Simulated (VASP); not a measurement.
# NaCl in VASP: notebook

The runs below take NaCl through single point, molecular dynamics, with PBE.

Everything below comes from runs of VASP 6.6.1. Logs are shortened: lines on timing, memory, paths and dates and some standing lists are left out, and cuts for length are marked.

### 1 The structure

The cell holds a slab with vacuum, 4 atoms: a = 4.014 Å, b = 4.188 Å, c = 14.863 Å, α = 90.00°, β = 90.00°, γ = 89.71°.

The cell was built by a generator and needn't be a form met in nature.

### 2 Single point, PBE

File INCAR:

```
SYSTEM = NaCl
  PREC = Accurate
  ENCUT = 520
  EDIFF = 1E-7
  ISMEAR = 0
  SIGMA = 0.1
  LREAL = .False.
  LASPH = .True.
  NELM = 80
  ALGO = Fast
  ISIF = 2
  LWAVE = .False.
  LCHARG = .True.
  GGA = PE
  LELF = .True.
  LVHAR = .True.
  NBANDS = 22
```

File KPOINTS:

```
Automatic mesh
0
Gamma
  4 4 1
  0 0 0
```

File POSCAR:

```
NaCl
1.0
   -4.0139770000      0.0000000000      0.0000000000
   -0.0212110000      4.1877490000      0.0000000000
    0.0000000000      0.0000000000    -14.8628920000
Na Cl
2 2
Direct
    0.7670873632      0.2452014197      0.8963272424
    0.2675438960      0.6993991283      0.7148630966
    0.2755690381      0.7508000121      0.8933587084
    0.7568394603      0.2881435826      0.7038196200
```

Potentials or basis: VASP PAW PBE potentials, release 64 (Na_pv, Cl).

Command:

```console
cat potpaw_PBE.64/Na_pv/POTCAR potpaw_PBE.64/Cl/POTCAR > POTCAR
mpirun -np 1 vasp_std > vasp.out
```

OUTCAR:

```text
SYSTEM = NaCl
   PREC = Accurate
   ENCUT = 520
   EDIFF = 1E-7
   ISMEAR = 0
   LREAL = .False.
   LASPH = .True.
   NELM = 80
   ISIF = 2
   GGA = PE

 ion  position               nearest neighbor table
   1  0.767  0.245  0.896-
   2  0.268  0.699  0.715-   4 2.61   3 2.66   4 2.69
   3  0.276  0.751  0.893-   2 2.66
   4  0.757  0.288  0.704-   2 2.61   2 2.69

  LATTYP: Found a simple monoclinic cell.
 ALAT       =     4.0139770000
 B/A-ratio  =     3.7027845451
 C/A-ratio  =     1.0433051103
 COS(beta)  =    -0.0050649473

  Lattice vectors:

 A1 = (  -4.0139770000,   0.0000000000,   0.0000000000)
 A2 = (   0.0000000000,   0.0000000000, -14.8628920000)
 A3 = (   0.0212110000,  -4.1877490000,   0.0000000000)

Analysis of symmetry for initial positions (statically):
=====================================================================
 Subroutine PRICEL returns:
 Original cell was already a primitive cell.

 Routine SETGRP: Setting up the symmetry group for a
 simple monoclinic supercell.

 Subroutine GETGRP returns: Found  1 space group operations
 (whereof  1 operations were pure point group operations)
 out of a pool of  4 trial point group operations.

The static configuration has the point symmetry C_1 .

Analysis of symmetry for dynamics (positions and initial velocities):
=====================================================================
 Subroutine PRICEL returns:
 Original cell was already a primitive cell.

 Routine SETGRP: Setting up the symmetry group for a
 simple monoclinic supercell.

 Subroutine GETGRP returns: Found  1 space group operations
 (whereof  1 operations were pure point group operations)
 out of a pool of  4 trial point group operations.

The dynamic configuration has the point symmetry C_1 .

 Subroutine INISYM returns: Found  1 space group operations
 (whereof  1 operations are pure point group operations),
 and found     1 'primitive' translations

----------------------------------------------------------------------------------------

                                     Primitive cell

  volume of cell :     249.8382

  direct lattice vectors                    reciprocal lattice vectors
    -4.013977000  0.000000000  0.000000000    -0.249129479 -0.001261844  0.000000000
    -0.021211000  4.187749000  0.000000000     0.000000000  0.238791771  0.000000000
     0.000000000  0.000000000-14.862892000     0.000000000  0.000000000 -0.067281657

  length of vectors
     4.013977000  4.187802717 14.862892000     0.249132675  0.238791771  0.067281657

  position of ions in fractional coordinates (direct lattice)
     0.767087363  0.245201420  0.896327242
     0.267543896  0.699399128  0.714863097
     0.275569038  0.750800012  0.893358708
     0.756839460  0.288143583  0.703819620

  ion indices of the primitive-cell ions
   primitive index   ion index
                 1           1
                 2           2
                 3           3
                 4           4

----------------------------------------------------------------------------------------

 KPOINTS: Automatic mesh

Automatic generation of k-mesh.
 Grid dimensions read from file:
 generate k-points for:    4    4    1

 Generating k-lattice:

  Cartesian coordinates                     Fractional coordinates (reciprocal lattice)
    -0.062282370 -0.000315461  0.000000000     0.250000000  0.000000000  0.000000000
     0.000000000  0.059697943  0.000000000     0.000000000  0.250000000  0.000000000
     0.000000000  0.000000000 -0.067281657     0.000000000  0.000000000  1.000000000

  Length of vectors
     0.062283169  0.059697943  0.067281657

  Shift w.r.t. Gamma in fractional coordinates (k-lattice)
     0.000000000  0.000000000  0.000000000

 Subroutine IBZKPT returns following result:
 ===========================================

 Found     10 irreducible k-points:

 Following reciprocal coordinates:
            Coordinates               Weight
  0.000000  0.000000  0.000000      1.000000
  0.250000  0.000000  0.000000      2.000000
  0.500000  0.000000  0.000000      1.000000
  0.000000  0.250000  0.000000      2.000000
  0.250000  0.250000  0.000000      2.000000
  0.500000  0.250000  0.000000      2.000000
 -0.250000  0.250000  0.000000      2.000000
  0.000000  0.500000  0.000000      1.000000
  0.250000  0.500000  0.000000      2.000000
  0.500000  0.500000  0.000000      1.000000
   k-points           NKPTS =     10   k-points in BZ     NKDIM =     10   number of bands    NBANDS=     22
   number of dos      NEDOS =    301   number of ions     NIONS =      4
   total plane-waves  NPLWV = 107520
   dimension x,y,z NGX =    30 NGY =   32 NGZ =  112
   dimension x,y,z NGXF=    60 NGYF=   64 NGZF=  224
   ions per type =               2   2
   NGX,Y,Z   is equivalent  to a cutoff of  12.43, 12.70, 12.53 a.u.
   NGXF,Y,Z  is equivalent  to a cutoff of  24.85, 25.41, 25.06 a.u.
 SYSTEM =  NaCl
[... 23 lines left out ...]
   EFERMI =   0.00;   METHOD = LEGACY
   ISMEAR =     0;   SIGMA  =   0.10  broadening in eV -4-tet -1-fermi 0-gaus
   EFERMI_NEDOS =   21; number of points for ismear=-14 and -15
   IALGO  =     68    algorithm
   IMIX   =      4    mixing-type and parameters
     AMIX     =   0.40;   BMIX     =  1.00
     AMIX_MAG =   1.60;   BMIX_MAG =  1.00
  volume/ion in A,a.u.               =      62.46       421.50
  Fermi-wavevector in a.u.,A,eV,Ry     =   0.789298  1.491558  8.476320  0.622992
  Thomas-Fermi vector in A             =   1.894412
   LORBIT       =      0    0 simple, 1 ext, 2 COOP (PROOUT), +10 PAW based schemes
   GGA     = PE    functional components
   LHFCALC =     F    Hartree Fock is set to
   AEXX    =    0.0000 exact exchange contribution
   IVDW    =     0    specifies the selected vdW correction
   LEPSILON=     F    determine dielectric tensor
   LRPA    =     F    only Hartree local field effects (RPA)
 non-spin polarized calculation
 RMM-DIIS sequential band-by-band and
 Gauss-broadening in eV      SIGMA  =   0.10
  energy-cutoff  :      520.00
  volume of cell :      249.84
 maximum number of plane-waves:      6766
 NGX is ok and might be reduce to    30
   NGX = 15   NGY = 15   NGZ = 55

 number of electron      27.9999983 magnetization

 Free energy of the ion-electron system (eV)
  ---------------------------------------------------
  ext. energy  EPLUGINS =         0.00000000
  ---------------------------------------------------
  free energy    TOTEN  =       -13.11632751 eV

  energy without entropy =      -13.11632751  energy(sigma->0) =      -13.11632751

 E-fermi :  -3.8438     XC(G=0):  -3.6461

 val. band max:       -4.3071123693   @ k =   0.0000   0.0000   0.0000
 cond. band min:       0.2942871777   @ k =   0.0000   0.0000   0.0000
 fundamental gap:      4.6013995470
 Fermi energy:        -3.8437607907

 k-point     1 :       0.0000    0.0000    0.0000
  band No.  band energies     occupation
      1     -25.8838      2.00000
      2     -25.8523      2.00000
      3     -25.8435      2.00000
      4     -25.3494      2.00000
      5     -25.3140      2.00000
      6     -25.3091      2.00000
[... 14 lines left out ...]
     21       5.5389      0.00000
     22       5.6398      0.00000

 k-point     2 :       0.2500    0.0000    0.0000
  band No.  band energies     occupation
      1     -25.8834      2.00000
      2     -25.8583      2.00000
      3     -25.8428      2.00000
      4     -25.3489      2.00000
      5     -25.3175      2.00000
      6     -25.3119      2.00000
[... 14 lines left out ...]
     21       5.4998      0.00000
     22       5.7121      0.00000

 k-point     3 :       0.5000    0.0000    0.0000
  band No.  band energies     occupation
      1     -25.8830      2.00000
      2     -25.8643      2.00000
      3     -25.8421      2.00000
      4     -25.3484      2.00000
      5     -25.3245      2.00000
      6     -25.3113      2.00000
[... 14 lines left out ...]
     21       5.6994      0.00000
     22       5.8287      0.00000
[... 126 lines left out ...]
 k-point     9 :       0.2500    0.5000    0.0000
  band No.  band energies     occupation
      1     -25.8829      2.00000
      2     -25.8562      2.00000
      3     -25.8505      2.00000
      4     -25.3488      2.00000
      5     -25.3205      2.00000
      6     -25.3142      2.00000
[... 14 lines left out ...]
     21       5.2015      0.00000
     22       5.4143      0.00000

 k-point    10 :       0.5000    0.5000    0.0000
  band No.  band energies     occupation
      1     -25.8825      2.00000
      2     -25.8611      2.00000
      3     -25.8485      2.00000
      4     -25.3483      2.00000
      5     -25.3215      2.00000
      6     -25.3174      2.00000
[... 14 lines left out ...]
     21       5.6859      0.00000
     22       5.8484      0.00000

------------------------ aborting loop because EDIFF is reached ----------------------------------------

  FORCE on cell =-STRESS in cart. coord.  units (eV):
  Direction    XX          YY          ZZ          XY          YZ          ZX
  --------------------------------------------------------------------------------------
  -------------------------------------------------------------------------------------
  Total       -0.4162433     -1.3639005      0.3001853      0.1913144     -0.1726509     -0.0777146
  in kB       -2.6693099     -8.7465028      1.9250462      1.2268727     -1.1071863     -0.4983727
  external PRESSURE =      -3.1635888 kB  Pullay stress =       0.0000000 kB

 VOLUME and BASIS-vectors are now :
 -----------------------------------------------------------------------------
  energy-cutoff  :      520.00
  volume of cell :      249.84
      direct lattice vectors                 reciprocal lattice vectors
    -4.013977000  0.000000000  0.000000000    -0.249129479 -0.001261844  0.000000000
    -0.021211000  4.187749000  0.000000000     0.000000000  0.238791771  0.000000000
     0.000000000  0.000000000-14.862892000     0.000000000  0.000000000 -0.067281657

 POSITION                                       TOTAL-FORCE (eV/Angst)
 -----------------------------------------------------------------------------------
     -3.08427      1.02684    -13.32202        -0.019992      0.013789      0.271341
     -1.08875      2.92891    -10.62493         0.096215      0.347750      0.158038
     -1.12205      3.14416    -13.27789         0.042443      0.026984     -0.402864
     -3.04405      1.20667    -10.46079        -0.118666     -0.388523     -0.026514
 -----------------------------------------------------------------------------------
    total drift:                               -0.000454      0.000568     -0.000035

  FREE ENERGIE OF THE ION-ELECTRON SYSTEM (eV)
  ---------------------------------------------------
  free  energy   TOTEN  =       -13.1163275128 eV

  energy  without entropy=      -13.1163275128  energy(sigma->0) =      -13.11632751
```

Run time: 2.6 min. Hardware: 1 thread of AMD EPYC 7R43 (Zen 3), shared host; peak memory 0.28 GiB.

What came out:

```yaml
Free_energy: -13.1163 eV
Largest_force: 0.407 eV/Å
Band_gap_on_the_k_mesh: 4.60 eV, direct
```

Forces in eV/Å, atoms in the order of the input:
```
Na  -0.020  0.014  0.271
Na   0.096  0.348  0.158
Cl   0.042  0.027 -0.403
Cl  -0.119 -0.389 -0.027
```

### 3 Single point, PBE

File INCAR:

```
  PREC = Accurate
  ENCUT = 520
  EDIFF = 1E-6
  ISMEAR = 0
  SIGMA = 0.1
  LREAL = F
  LASPH = T
  NELM = 100
  ALGO = Normal
  ISIF = 2
  LWAVE = F
  LCHARG = F
  GGA = PE
  NBANDS = 22
```

File KPOINTS:

```
regular mesh
0
Gamma
  4 4 1
```

File POSCAR:

```
NaCl
1.0
   -4.0139770000      0.0000000000      0.0000000000
   -0.0212110000      4.1877490000      0.0000000000
    0.0000000000      0.0000000000    -14.8628920000
Na Cl
2 2
Direct
    0.7809217854      0.2526479023      0.8924764440
    0.2517885072      0.7107973759      0.7165133811
    0.2713605977      0.7452643413      0.8963361908
    0.7622938513      0.2814583682      0.7022692488
```

Potentials or basis: VASP PAW PBE potentials, release 64 (Na_pv, Cl).

Command:

```console
cat potpaw_PBE.64/Na_pv/POTCAR potpaw_PBE.64/Cl/POTCAR > POTCAR
mpirun -np 1 vasp_std > vasp.out
```

Run time: 1.7 min. Hardware: 1 thread of AMD EPYC 7R43 (Zen 3), shared host; peak memory 0.28 GiB.

Results (log left out):

* Free energy: -13.1611 eV
* Largest force: 0.314 eV/Å
* Band gap on the k mesh: 4.71 eV, direct

Forces on the atoms (eV/Å):
```
Na   0.043 -0.028  0.150
Na  -0.057  0.252  0.179
Cl  -0.015  0.056 -0.256
Cl   0.029 -0.280 -0.073
```

Levels at points of the mesh, in eV from the valence-band top:
| k point | band 11 | band 12 | band 13 | band 14 | band 15 | band 16 | band 17 | band 18 |
| --- | --- | --- | --- | --- | --- | --- | --- | --- |
| (0.00, 0.00, 0.00) | -0.39 | -0.31 | -0.14 | 0.00 | 4.71 | 5.70 | 6.57 | 7.49 |
| (0.50, 0.00, 0.00) | -0.49 | -0.46 | -0.25 | -0.12 | 7.09 | 7.12 | 7.55 | 7.69 |
| (0.00, 0.50, 0.00) | -0.50 | -0.30 | -0.27 | -0.01 | 6.94 | 7.17 | 7.51 | 7.52 |
| (0.50, 0.50, 0.00) | -0.77 | -0.71 | -0.56 | -0.25 | 7.08 | 7.42 | 8.53 | 8.56 |

PBE gaps usually lie below the measured ones, often by a third to a half.

### 4 Single point, PBE

File INCAR:

```
SYSTEM = NaCl
ALGO     = Normal         ! electronic algorithm
EDIFF    = 1E-6           ! SCF threshold, eV
ENCUT    = 520            ! plane-wave cutoff, eV
GGA      = PE             ! functional
ISIF     = 2              ! what is computed and relaxed
ISMEAR   = 0              ! smearing method
LASPH    = .True.         ! aspherical terms in the spheres
LCHARG   = .True.         ! write CHGCAR
LELF     = .True.         ! ELF
LREAL    = .False.        ! projectors in reciprocal space
LVHAR    = .True.       
LWAVE    = .False.        ! write WAVECAR
NBANDS   = 22             ! bands
NELM     = 60             ! most SCF steps
PREC     = Accurate       ! precision mode
SIGMA    = 0.1            ! smearing width, eV
```

File KPOINTS:

```
k-points
0
Gamma
  4 4 1
  0 0 0
```

File POSCAR:

```
NaCl
1.0
   -4.0139770000      0.0000000000      0.0000000000
   -0.0212110000      4.1877490000      0.0000000000
    0.0000000000      0.0000000000    -14.8628920000
Na Cl
2 2
Direct
    0.7930196755      0.2590288960      0.8870205072
    0.2379759398      0.7320753942      0.7162702925
    0.2675140870      0.7411535410      0.9010709356
    0.7672525929      0.2676318471      0.7012304200
```

Command:

```console
cat potpaw_PBE.64/Na_pv/POTCAR potpaw_PBE.64/Cl/POTCAR > POTCAR
mpirun -np 1 vasp_std > vasp.out
```

Wall time 1.8 min (1 thread of AMD EPYC 7R43 (Zen 3), shared host); peak memory 0.27 GiB.

The run converged. Its results:

| Quantity | Value |
| --- | --- |
| Free energy | -13.1884 eV |
| Largest force | 0.198 eV/Å |
| Band gap on the k mesh | 4.84 eV, direct |

Forces on the atoms (eV/Å):
```
Na   0.100 -0.061 -0.061
Na  -0.123  0.127  0.089
Cl  -0.060  0.074  0.023
Cl   0.084 -0.141 -0.051
```

Levels at points of the mesh, in eV from the valence-band top:
| k point | band 12 | band 13 | band 14 | band 15 | band 16 | band 17 |
| --- | --- | --- | --- | --- | --- | --- |
| (0.00, 0.00, 0.00) | -0.23 | -0.16 | 0.00 | 4.84 | 5.83 | 6.74 |
| (0.50, 0.00, 0.00) | -0.31 | -0.25 | -0.21 | 7.26 | 7.28 | 7.72 |
| (0.00, 0.50, 0.00) | -0.31 | -0.10 | -0.06 | 7.24 | 7.30 | 7.57 |
| (0.50, 0.50, 0.00) | -0.73 | -0.36 | -0.33 | 7.30 | 7.33 | 8.54 |

Expect the measured gap to be larger: semilocal functionals such as PBE lack the derivative discontinuity.

### 5 Molecular dynamics, PBE

File INCAR:

```
ALGO = Normal
ANDERSEN_PROB = 0.0
EDIFF = 1E-5
ENCUT = 520
GGA = PE
IBRION = 0
ISIF = 2
ISMEAR = 0
ISYM = 0
LASPH = True
LCHARG = True
LREAL = False
LWAVE = False
MDALGO = 1
NBANDS = 22
NELM = 80
NELMIN = 4
NSW = 30
POTIM = 2.0
PREC = Accurate
RANDOM_SEED = 896392 0 0
SIGMA = 0.1
TEBEG = 100.0
TEEND = 100.0
```

File KPOINTS:

```
k-points
0
Gamma
  4 4 1
```

File POSCAR:

```
NaCl
1.0
   -4.0139770000      0.0000000000      0.0000000000
   -0.0212110000      4.1877490000      0.0000000000
    0.0000000000      0.0000000000    -14.8628920000
Na Cl
2 2
Direct
    0.7540610000      0.2383170000      0.8972340000
    0.2794210000      0.7015060000      0.7115560000
    0.2786410000      0.7569720000      0.8931660000
    0.7545130000      0.2850700000      0.7055690000
```

Command:

```console
cat potpaw_PBE.64/Na_pv/POTCAR potpaw_PBE.64/Cl/POTCAR > POTCAR
mpirun -np 1 vasp_std > vasp.out
```

Wall time 12 min (1 thread of AMD EPYC 7R43 (Zen 3), shared host); peak memory 0.34 GiB.

Step by step:
```
step  potential energy change (eV)  largest force (eV/Å)  pressure (GPa)  volume (Å³)  temperature (K)
   1                        0.0000                0.4498           -0.33       249.84              104
   2                       -0.0032                0.4468           -0.35       249.84              112
   3                       -0.0069                0.4410           -0.36       249.84              121
   4                       -0.0111                0.4330           -0.37       249.84              132
   5                       -0.0158                0.4229           -0.37       249.84              144
   6                       -0.0208                0.4112           -0.39       249.84              157
   7                       -0.0261                0.3977           -0.41       249.84              171
   8                       -0.0316                0.3828           -0.43       249.84              185
   9                       -0.0372                0.3671           -0.45       249.84              199
  10                       -0.0427                0.3507           -0.46       249.84              214
  11                       -0.0482                0.3340           -0.48       249.84              228
  12                       -0.0536                0.3173           -0.50       249.84              242
  13                       -0.0586                0.3009           -0.52       249.84              255
  14                       -0.0634                0.2852           -0.54       249.84              267
  15                       -0.0678                0.2704           -0.56       249.84              278
  16                       -0.0717                0.2563           -0.57       249.84              288
  17                       -0.0751                0.2434           -0.59       249.84              297
  18                       -0.0780                0.2318           -0.61       249.84              305
  19                       -0.0803                0.2218           -0.63       249.84              311
  20                       -0.0820                0.2132           -0.64       249.84              315
  21                       -0.0832                0.2060           -0.66       249.84              318
  22                       -0.0837                0.1997           -0.67       249.84              320
  23                       -0.0837                0.1946           -0.69       249.84              319
  24                       -0.0830                0.1903           -0.70       249.84              318
  25                       -0.0819                0.1870           -0.71       249.84              315
  26                       -0.0801                0.1979           -0.71       249.84              310
  27                       -0.0779                0.2198           -0.72       249.84              305
  28                       -0.0752                0.2415           -0.72       249.84              298
  29                       -0.0721                0.2620           -0.73       249.84              290
  30                       -0.0685                0.2819           -0.73       249.84              281
```

Caveat: the k mesh is coarse (spacing up to 0.39 Å⁻¹), so the values aren't converged.
